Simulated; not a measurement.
FeGe3: from a trial structure to a relaxed crystal

The calculation used DFT PBE, scalar-relativistic, plane waves, PAW.

FeGe3 was placed on the BiF3 (D0_3) structure type (Fm-3m, No. 225), with Fe in place of Bi, Ge in place of F, at a guessed volume.

The final relaxation ran on this input, with the default PAW datasets:

```yaml
crystal:
  lattice:
    - [0.0, 3.2542049325, 3.2542049325]
    - [3.2542049325, 0.0, 3.2542049325]
    - [3.2542049325, 3.2542049325, 0.0]
  atoms:
    - { symbol: Fe, position: [0.0, 0.0, 0.0], spin: 3.04 }
    - { symbol: Ge, position: [0.5, 0.5, 0.5] }
    - { symbol: Ge, position: [0.25, 0.25, 0.25] }
    - { symbol: Ge, position: [0.75, 0.75, 0.75] }
basis:
  ecutwfc: 420
kpoints:
  mp_grid: { grid: [12, 12, 12] }
hamiltonian:
  xc: pbe
scf:
  occupations: { method: gaussian, width: 0.1 }
output:
  forces: true
  stress: true
  eigenvalues: true
  populations: true
magnetization:
  spin_polarized: true
relax:
  adjacent_minimum: "off"
  f_tol: 0.01
  max_steps: 80
  cell: { stress_tol: 0.05 }
```

Launched as:

```bash
dft run input.yaml --threads 1 --pin off --max-ram 2560MiB --backend cpu --events-out ev --progress --plain --runs-dir out
```

The run took 54 s on 1 thread of Intel(R) Xeon(R) 6975P-C (Granite Rapids), on a shared host, peak memory 0.63 GiB.

End of the output:

```
SCF converged after 9 iterations
Magnetization: 2.1849 μB (30.0925 up, 27.9075 down)
Absolute magnetization: 2.7163 μB (∫|ρ↑−ρ↓|, with the PAW one-centre terms)
Spin contamination: 0.2512 ħ² per cell (⟨S²⟩ above its minimum at these occupations)
Per-site moments (μB) at R_I (Å): [(2.414652, 1.151524), (-0.017883, 1.151524), (-0.059325, 1.151524), (-0.059325, 1.151524)]
Free energy (F): -17363.595765 eV
Harris-Foulkes:  -17363.595765 eV  (|F-HF|=1.09e-11)
Internal energy: -17363.574537 eV  (E = F + TS)
E sigma→0 (E₀):  -17363.585151 eV
Entropy (-TS):   -0.021228 eV (-5.307 meV/atom)
Fermi energy:    12.731617 eV
--- Per-component energies (eV) ---
  E_band       = -577.563683
  E_kinetic    = 680.038702
  E_local      = -8647.826315  (includes V_loc(G=0)·N_el)
  E_nonlocal   = 1472.428240
  E_hartree    = 3744.044421
  E_xc         = -343.435877
  E_vxc        = -343.710767  (∫ρ·V_xc dr)
  E_paw        = -7420.356618  (= ΣΔE_a)
  E_vpaw       = -1226.584008  (= ΣTr[D̂ρ^β])
  E_aug_tail   = 0.001495  (compensation charges beyond the density's cutoff)
  E_ewald      = -6848.468585
  E_smearing   = -0.021228  (= −TS)
  E_closure    = 0.000000  (closes the sum)
  Σ components = -17363.595765   (vs F -17363.595765, Δ=0.00e0)
--- Forces (eV/Å), atoms counted from 1 ---
  atom   1  Fe     0.00000000     0.00000000     0.00000000
  atom   2  Ge     0.00000000     0.00000000     0.00000000
  atom   3  Ge     0.00000000     0.00000000     0.00000000
  atom   4  Ge     0.00000000     0.00000000     0.00000000
  max |Σ_I F_I| component: 3.70e-17 eV/Å
--- Stress (GPa, compression-positive) ---
       -0.021789       0.000000       0.000000
        0.000000      -0.021789       0.000000
        0.000000       0.000000      -0.021789
  P = ⅓ Tr σ = -0.0218 GPa (-0.218 kbar)
  k-point 0 ↑: bands = ["-75.4406", "-41.5139", "-41.5139", "-41.5139", "-12.0836", "-12.0836", "-12.0836", "-12.0689", "-12.0689", "-11.8845", "-11.8845", "-11.8845", "-11.8780", "-11.8780", "-11.8348", "-11.8348", "-11.8348", "-11.8209", "-11.8209", "-0.3475", "7.5622", "9.1592", "9.1592", "9.1592", "9.3827", "10.1686", "10.1686", "11.4682", "11.4682", "11.4682", "13.2825", "13.2825", "13.2825", "14.6909", "14.6909", "14.6909", "17.7225"]
  k-point 1 ↑: bands = ["-75.4406", "-41.5139", "-41.5138", "-41.5138", "-12.0842", "-12.0842", "-12.0837", "-12.0682", "-12.0682", "-11.8839", "-11.8839", "-11.8827", "-11.8771", "-11.8771", "-11.8367", "-11.8353", "-11.8353", "-11.8218", "-11.8218", "-0.2748", "7.2023", "8.8813", "9.1484", "9.1484", "9.5240", "10.0912", "10.0912", "11.5574", "11.5574", "11.7792", "13.2427", "13.2427", "13.2727", "14.6732", "14.6732", "14.8342", "18.2042"]
  k-point 2 ↑: bands = ["-75.4406", "-41.5139", "-41.5139", "-41.5139", "-12.0856", "-12.0856", "-12.0836", "-12.0663", "-12.0663", "-11.8818", "-11.8818", "-11.8776", "-11.8748", "-11.8748", "-11.8421", "-11.8368", "-11.8368", "-11.8246", "-11.8246", "-0.0576", "6.3794", "8.2279", "9.0942", "9.0942", "9.9796", "9.9796", "10.1911", "11.6303", "11.7222", "11.7222", "13.0123", "13.0123", "13.6889", "14.8582", "14.8582", "15.4638", "19.3806"]
  k-point 71 ↓: bands = ["-72.7569", "-38.8878", "-38.8878", "-38.8878", "-12.0983", "-12.0904", "-12.0904", "-12.0624", "-12.0574", "-11.8856", "-11.8849", "-11.8849", "-11.8791", "-11.8656", "-11.8558", "-11.8558", "-11.8456", "-11.8456", "-11.8345", "3.2525", "3.5708", "3.5708", "6.7072", "10.5829", "10.5829", "12.1870", "12.4372", "12.4578", "13.2918", "13.5915", "13.5915", "14.9336", "16.8097", "18.0742", "18.3326", "18.3326", "21.5586"]
--- Relaxed structure (3 steps of the walk, 3 accepted, 1 SCFs on fresh bases) ---
  F+E_penalty+E_count = -17363.59576540 eV   max|allowed force component| = 2.729e-16 eV/Å   (the final SCF, on the basis selected at the relaxed cell)
  cell:  # Å, volume = 66.9861 Å³
    - [0.000000, 3.223430, 3.223430]
    - [3.223430, 0.000000, 3.223430]
    - [3.223430, 3.223430, 0.000000]
  atoms:
    - { symbol: Fe, position: [0.000000, 0.000000, 0.000000] }
    - { symbol: Ge, position: [0.500000, 0.500000, 0.500000] }
    - { symbol: Ge, position: [0.250000, 0.250000, 0.250000] }
    - { symbol: Ge, position: [0.75, 0.75, 0.75] }
--- Löwdin populations: 4 sites ---
  site symbol q [e]    m [muB]
     0     Fe     15.3925     2.4439
     1     Ge     14.0496    -0.0371
     2     Ge     14.1583    -0.1006
     3     Ge     14.1583    -0.1006
  spilling = 0.004162 (of n_electrons = 58.000000)
```

Total energies depend on the potentials used, so only differences within one code and one set of settings carry meaning.

The result has space group Fm-3m (No. 225). Around Fe lie 8 Ge at 2.79 Å and 6 Ge at 3.22 Å; around Ge on Wyckoff site b (1 atom of the primitive cell) lie 8 Ge at 2.79 Å and 6 Fe at 3.22 Å; around Ge on Wyckoff site c (2 atoms of the primitive cell) lie 4 Fe at 2.79 Å, 4 Ge at 2.79 Å and 6 Ge at 3.22 Å.

Against the elements it lies at 0.46 eV/atom. The zero of energy is the elements' standard structures at the same level; no fitted shifts are applied.

The k mesh leaves about 4 meV/atom of noise in metals.

Symmetry constrained the relaxation, so the result can be a saddle point.